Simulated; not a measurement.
An input:

```yaml
crystal:
  lattice:
    - [14.0, 0.0, 0.0]
    - [0.0, 14.4, 0.0]
    - [0.0, 0.0, 14.8]
  atoms:
    - { symbol: Th, position: [0.5, 0.5, 0.5], spin: 0.01 }
  symmetry: { detect: false, time_reversal: true }
hamiltonian:
  xc: pbesol
  pseudopotentials:
    kind: paw
    paw:
      Th: "pseudopotentials/Th.paw"
basis:
  ecutwfc: 420
  fft_grid_basis: typed
kpoints:
  mp_grid: { grid: [1, 1, 1], shift: [0, 0, 0] }
magnetization:
  spin_polarized: true
scf:
  occupations: { method: fermi_dirac, width: 0.01 }
```

Terminal output

```
Warning: the record states the generating functional pbe (its physics header spells it `PBE`), which answers neither for hamiltonian.xc's functional nor for the pbesol family's — results may be inconsistent (PPs are generated against a specific XC)
Warning: where an SCF of this run starts from atoms to list the orders of its open shells, Th (site 0, from 0) starts with 0.37 μB on its 5f shell, in the place of the 0.01 μB that the deck gives it: an open f shell starts with all that it can hold by Hund's first rule. To start from spheres of the given moment, type scf.initial_density.shell_occupations: []
Engine: dft, aarch64-unknown-linux-gnu
Pseudopotentials: kind: paw
Pseudopotential: Th, paw, valence charge 12, recommended cutoff 420 eV (normal) 
Functional definition: PBEsol
  exchange = pbesol_x
  correlation = pbesol_c
Crystal: 1 atoms, lattice volume = 2983.680 Å³
Basis set: ecut = 420 eV, 58327 PW (Γ)
Bands: 11, of which v1, the nominal top of the filled ones, is band 6 counted from 1 (5 counted from 0)
Symmetry: 1 space group operations
k-points: 1
Non-local potential: Th, projectors of the file, l = 0: 3, l = 1: 2, l = 2: 2, l = 3: 3
PAW form: soft (Blöchl's): semilocal exchange-correlation on the pseudo side does not see the compensation charge
PAW frozen core: Th, regenerated for the run's functional, and the local potential with it (the file was generated under x = pbe(κ = 0.804, μ = 0.2195149727645171), c = pbe(β = 0.06672455060314922))
PAW one-centre angular grid: Th, 590 points (default); XC on 64 Gauss nodes
Initial density: superposition of atomic densities (neutral atoms: chi_scale 0, normalization atom)
Starting moments: Σ|m| = 0.01 μB on 1 of 1 site
Initial wavefunctions: pseudopotential atomic-orbital guess
Functional: x = pbesol(κ = 0.804, μ = 0.12345679012345678), c = pbesol(β = 0.046)
SCF iter   1: F=—  HF=-13031.930786 eV  |F-HF|=—  |Δ(HF+E_count)|=         —  Δρ=1.27e-2 (↑1.27e-2 ↓2.13e-3)  dr2=6.20e0  dr2_m=1.22e0  M=2.000 μB ∫|m|=2.008 μB  β_m=0.30  ethr=3.10e-3  ⟨swp⟩=5.0  Hψ=108  notcnv=0
Mixer restart at iter 1: flushing history
spin=Collinear: Resta preconditioning applied to the charge; magnetization (m = ρ↑ − ρ↓) channel mixes plain (no charge-response kernel on spin).
SCF iter   2: F=—  HF=-13048.506349 eV  |F-HF|=—  |Δ(HF+E_count)|=    1.66e1  Δρ=2.39e-3 (↑2.39e-3 ↓1.57e-3)  dr2=3.27e-1  dr2_m=6.69e-2  M=2.000 μB ∫|m|=2.001 μB  β_m=0.28  ethr=3.10e-3  ⟨swp⟩=8.0  Hψ=258  notcnv=0
automatic band count: the SCF goes on with 15 bands, as 11 were too few: the levels above may hold too much charge
SCF iter   3: F=—  HF=-13048.586119 eV  |F-HF|=—  |Δ(HF+E_count)|=   7.98e-2  Δρ=1.98e-3 (↑1.98e-3 ↓1.19e-3)  dr2=1.72e-1  dr2_m=4.65e-2  M=2.000 μB ∫|m|=2.001 μB  β_m=0.64  ethr=2.73e-3  ⟨swp⟩=3.0  Hψ=64  notcnv=0
SCF iter   4: F=—  HF=-13048.861033 eV  |F-HF|=—  |Δ(HF+E_count)|=         —  Δρ=2.95e-3 (↑2.95e-3 ↓2.59e-4)  dr2=2.13e-1  dr2_m=6.09e-2  M=2.000 μB ∫|m|=2.012 μB  β_m=1.00  ethr=1.43e-3  ⟨swp⟩=3.0  Hψ=89  notcnv=0  defer=5  κ⁻¹=1.8e-3(r=2)
SCF iter   5: F=—  HF=-13049.182053 eV  |F-HF|=—  |Δ(HF+E_count)|=   3.21e-1  Δρ=5.29e-3 (↑5.29e-3 ↓5.00e-4)  dr2=2.15e0  dr2_m=1.66e-1  M=2.000 μB ∫|m|=2.016 μB  β_m=0.64  ethr=4.17e-4  ⟨swp⟩=5.0  Hψ=107  notcnv=0  defer=5
...
SCF iter  45: F=—  HF=-13049.097178 eV  |F-HF|=—  |Δ(HF+E_count)|=   1.51e-7  Δρ=9.83e-7 (↑9.83e-7 ↓2.52e-7)  dr2=2.19e-8  dr2_m=7.41e-9  M=2.000 μB ∫|m|=2.318 μB  β_m=0.92  ethr=1.42e-9  ⟨swp⟩=3.0  Hψ=46  notcnv=0  defer=1
SCF iter  46: F=—  HF=-13049.097178 eV  |F-HF|=—  |Δ(HF+E_count)|=   4.70e-8  Δρ=9.80e-7 (↑9.80e-7 ↓2.56e-7)  dr2=3.73e-8  dr2_m=7.33e-9  M=2.000 μB ∫|m|=2.318 μB  β_m=0.90  ethr=1.82e-10  ⟨swp⟩=3.0  Hψ=44  notcnv=0  defer=1
SCF iter  47: F=—  HF=-13049.097178 eV  |F-HF|=—  |Δ(HF+E_count)|=   3.55e-8  Δρ=6.25e-7 (↑6.25e-7 ↓2.20e-7)  dr2=1.74e-8  dr2_m=3.08e-9  M=2.000 μB ∫|m|=2.319 μB  β_m=0.86  ethr=1.82e-10  ⟨swp⟩=2.5  Hψ=45  notcnv=0  defer=1
SCF iter  48: F=—  HF=-13049.097178 eV  |F-HF|=—  |Δ(HF+E_count)|=   4.09e-8  Δρ=7.96e-7 (↑7.96e-7 ↓1.22e-7)  dr2=2.63e-8  dr2_m=4.35e-9  M=2.000 μB ∫|m|=2.319 μB  β_m=0.78  ethr=1.45e-10  ⟨swp⟩=8.5  Hψ=173  notcnv=0
SCF iter  49: F=—  HF=-13049.097178 eV  |F-HF|=—  |Δ(HF+E_count)|=   3.20e-8  Δρ=1.26e-6 (↑1.26e-6 ↓1.05e-7)  dr2=5.83e-8  dr2_m=1.09e-8  M=2.000 μB ∫|m|=2.319 μB  β_m=0.83  ethr=1.45e-10  ⟨swp⟩=3.0  Hψ=57  notcnv=0
SCF iter  50: F=—  HF=-13049.097178 eV  |F-HF|=—  |Δ(HF+E_count)|=   6.30e-9  Δρ=1.11e-6 (↑1.11e-6 ↓1.00e-7)  dr2=4.29e-8  dr2_m=8.66e-9  M=2.000 μB ∫|m|=2.319 μB  β_m=0.91  ethr=1.45e-10  ⟨swp⟩=2.5  Hψ=51  notcnv=0
SCF iter  51: F=—  HF=-13049.097178 eV  |F-HF|=—  |Δ(HF+E_count)|=   1.23e-8  Δρ=1.27e-6 (↑1.27e-6 ↓7.98e-8)  dr2=6.07e-8  dr2_m=1.10e-8  M=2.000 μB ∫|m|=2.319 μB  β_m=0.75  ethr=1.45e-10  ⟨swp⟩=2.0  Hψ=50  notcnv=0  recentre
SCF iter  52: F=—  HF=-13049.097178 eV  |F-HF|=—  |Δ(HF+E_count)|=   2.61e-9  Δρ=1.16e-6 (↑1.16e-6 ↓5.86e-8)  dr2=5.05e-8  dr2_m=9.33e-9  M=2.000 μB ∫|m|=2.319 μB  β_m=0.63  ethr=1.45e-10  ⟨swp⟩=2.0  Hψ=49  notcnv=0
SCF iter  53: F=—  HF=-13049.097178 eV  |F-HF|=—  |Δ(HF+E_count)|=   7.50e-9  Δρ=8.03e-7 (↑8.03e-7 ↓7.70e-8)  dr2=2.23e-8  dr2_m=4.56e-9  M=2.000 μB ∫|m|=2.319 μB  β_m=0.66  ethr=1.45e-10  ⟨swp⟩=2.0  Hψ=50  notcnv=0
SCF iter  54: F=—  HF=-13049.097178 eV  |F-HF|=—  |Δ(HF+E_count)|=   1.58e-9  Δρ=5.73e-7 (↑5.73e-7 ↓6.30e-8)  dr2=1.08e-8  dr2_m=2.36e-9  M=2.000 μB ∫|m|=2.319 μB  β_m=0.83  ethr=1.45e-10  ⟨swp⟩=2.0  Hψ=50  notcnv=0
SCF iter  55: F=-13049.097178 eV  HF=-13049.097178 eV  |F-HF|=1.27e-9  |Δ(HF+E_count)|=   2.37e-9  Δρ=3.89e-7 (↑3.89e-7 ↓4.39e-8)  dr2=4.23e-9  dr2_m=1.11e-9  M=2.000 μB ∫|m|=2.319 μB  ethr=8.99e-11  ⟨swp⟩=2.0  Hψ=49  notcnv=0
SCF 1 converged in 55 iterations: F = -13049.097178 eV  dr2 = 4.23e-9
iteration 55: the least curvature of the free energy that was read at this close is 0.001 (0.137 in the run's own bands): near zero (its residual is 0.004), and the free energy falls along no way that was tried (none was if the reading's last walks met no value under 0.05)
SCF converged after 55 iterations
Magnetization: 2.0000 μB (7.0000 up, 5.0000 down)
Absolute magnetization: 2.3310 μB (∫|ρ↑−ρ↓|, with the PAW one-centre terms)
Spin contamination: 0.1314 ħ² per cell (⟨S²⟩ above its minimum at these occupations)
Per-site moments (μB) at R_I (Å): [(1.9999386544182531, 5.775)]
Free energy (F): -13049.097178 eV
Harris-Foulkes:  -13049.097178 eV  (|F-HF|=1.27e-9)
Internal energy: -13049.097177 eV  (E = F + TS)
E sigma→0 (E₀):  -13049.097178 eV
Entropy (-TS):   -0.000001 eV (-0.001 meV/atom)
Fermi energy:    -2.910868 eV
--- Per-component energies (eV) ---
  E_band       = -236.153142
  E_kinetic    = 216.751536
  E_local      = -1545.686120  (includes V_loc(G=0)·N_el)
  E_nonlocal   = 164.922323
  E_hartree    = 572.148074
  E_xc         = -377.363259
  E_vxc        = -166.465192  (∫ρ·V_xc dr)
  E_paw        = -11875.834385  (= ΣΔE_a)
  E_vpaw       = -49.970218  (= ΣTr[D̂ρ^β])
  E_aug_tail   = -0.000001  (compensation charges beyond the density's cutoff)
  E_ewald      = -204.172675
  E_core_change = 0.137329  (= ΣΔE_core)
  E_smearing   = -0.000001  (= −TS)
  E_closure    = 0.000000  (closes the sum)
  Σ components = -13049.097178   (vs F -13049.097178, Δ=0.00e0)
--- Band table (eV) ---
  k-point 0 ↑: bands = ["-44.6893", "-22.5161", "-22.5159", "-22.4368", "-4.2236", "-3.0449", "-3.0446", "-2.7784", "-2.7660", "-2.7635", "-2.7634", "-2.7146", "-2.7146", "-2.6725", "-2.6007"]
  k-point 0 ↓: bands = ["-44.2771", "-22.0520", "-22.0518", "-21.5993", "-3.7019", "-2.5840", "-2.5790", "-2.3891", "-2.3890", "-2.2905", "-2.2183", "-2.2182", "-2.1570", "-2.1570", "-1.8989"]
```

Cost: a run of the calculation behind this needed 59 s on 4 threads of Arm Neoverse V2, with a peak memory of 1.6 GiB. Launch command: `dft run input.yaml --threads 4 --pin off --max-ram 8192MiB --backend cpu --events-out ev --progress --plain --runs-dir out`. The host was shared with other jobs. The program was a development build.
